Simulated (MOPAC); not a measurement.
# How the settings of MOPAC move a run on BeF$_{2}$

Simulated with MOPAC 23.2.5. This is a test of settings. The cell was built from a prototype and was relaxed with r2SCAN in plane waves (unnamed code). Not every such cell is a known phase. All runs are without spin polarisation.

It is cubic, Fm-3m (No. 225); a = 4.522 Å in the conventional setting, 7.71 Å³ an atom. Be has 8 F at 1.96 Å; F has 4 Be at 1.96 Å.

The base run uses PM7 on a cluster of 96 atoms.

```
PM7 1SCF GRADIENTS AUX(PRECISION=6) THREADS=1
crystal as a cluster of 2x2x2 conventional cells

Be 4.521966 1 0.000000 1 0.000000 1
F 5.652457 1 1.130491 1 1.130491 1
F 7.913440 1 3.391474 1 3.391474 1
Be 6.782949 1 2.260983 1 0.000000 1
F 7.913440 1 3.391474 1 1.130491 1
F 1.130491 1 5.652457 1 3.391474 1
Be 6.782949 1 0.000000 1 2.260983 1
F 7.913440 1 1.130491 1 3.391474 1
F 1.130491 1 3.391474 1 5.652457 1
Be 0.000000 1 0.000000 1 0.000000 1
F 1.130491 1 1.130491 1 1.130491 1
F 3.391474 1 3.391474 1 3.391474 1
Be 2.260983 1 2.260983 1 0.000000 1
F 3.391474 1 3.391474 1 1.130491 1
F 5.652457 1 5.652457 1 3.391474 1
Be 4.521966 1 4.521966 1 0.000000 1
F 5.652457 1 5.652457 1 1.130491 1
F 7.913440 1 7.913440 1 3.391474 1
Be 6.782949 1 6.782949 1 0.000000 1
F 7.913440 1 7.913440 1 1.130491 1
F 1.130491 1 1.130491 1 3.391474 1
Be 2.260983 1 0.000000 1 2.260983 1
F 3.391474 1 1.130491 1 3.391474 1
[... 59 lines left out ...]
F 3.391474 1 7.913440 1 5.652457 1
F 5.652457 1 1.130491 1 7.913440 1
Be 0.000000 1 2.260983 1 6.782949 1
F 1.130491 1 3.391474 1 7.913440 1
F 3.391474 1 5.652457 1 1.130491 1
Be 2.260983 1 4.521966 1 6.782949 1
F 3.391474 1 5.652457 1 7.913440 1
F 5.652457 1 7.913440 1 1.130491 1
Be 4.521966 1 6.782949 1 6.782949 1
F 5.652457 1 7.913440 1 7.913440 1
F 7.913440 1 1.130491 1 1.130491 1
Be 0.000000 1 6.782949 1 6.782949 1
F 1.130491 1 7.913440 1 7.913440 1
F 3.391474 1 1.130491 1 1.130491 1
Tv 9.043931 1 0.000000 1 0.000000 1
Tv 0.000000 1 9.043931 1 0.000000 1
Tv 0.000000 1 0.000000 1 9.043931 1
```

Command: `mopac run.mop`. It took 4.4 s on 1 thread of Arm Neoverse V1 (shared host), peak memory 0.041 GiB.

It converged with a gap of 8.61 eV. MOPAC's gap is a Hartree-Fock orbital gap, usually far wider than a measured one, and its energy is the heat of formation.

Each further run moved one setting: method (Hamiltonian); ITRY (limit on SCF cycles); cluster (size of the cluster in conventional cells). Changes are from the base run, which isn't itself converged in every setting; energies of another Hamiltonian, functional, basis or charge aren't compared.

```json
{"setting": "method = AM1", "how it ended": "converged", "gap change (eV)": "6.42", "energy change (meV/atom)": "–", "time (s)": "4.5"}
{"setting": "method = MNDO", "how it ended": "converged", "gap change (eV)": "8.73", "energy change (meV/atom)": "–", "time (s)": "4.5"}
{"setting": "method = PM3", "how it ended": "converged", "gap change (eV)": "5.51", "energy change (meV/atom)": "–", "time (s)": "4.5"}
{"setting": "method = PM6-D3H4", "how it ended": "converged", "gap change (eV)": "3.02", "energy change (meV/atom)": "–", "time (s)": "4.6"}
{"setting": "ITRY = 3 (poor on purpose)", "how it ended": "not converged", "gap change (eV)": "–", "energy change (meV/atom)": "–", "time (s)": "1.3"}
{"setting": "cluster = 1x1x1 (poor on purpose)", "how it ended": "refused", "gap change (eV)": "–", "energy change (meV/atom)": "–", "time (s)": "0.05"}
```

With ITRY = 3 the cycle ended unconverged. With cluster = 1x1x1 nothing was computed: the program refuses so small a cluster.

The end of the log, shortened, for ITRY = 3:

```
    96       F          3.39147400  *   1.13049100  *   1.13049100  *
    97      Tv          9.04393100  *   0.00000000  *   0.00000000  *
    98      Tv          0.00000000  *   9.04393100  *   0.00000000  *
    99      Tv          0.00000000  *   0.00000000  *   9.04393100  *
          THE SCF CALCULATION FAILED.
          UNABLE TO ACHIEVE SELF-CONSISTENCE
 *     Error and normal termination messages reported in this calculation     *
 * THE SCF CALCULATION FAILED.                                                *
 * UNABLE TO ACHIEVE SELF-CONSISTENCE                                         *
 * JOB ENDED NORMALLY                                                         *
 TOTAL JOB TIME:             1.12 SECONDS
 == MOPAC DONE ==
```
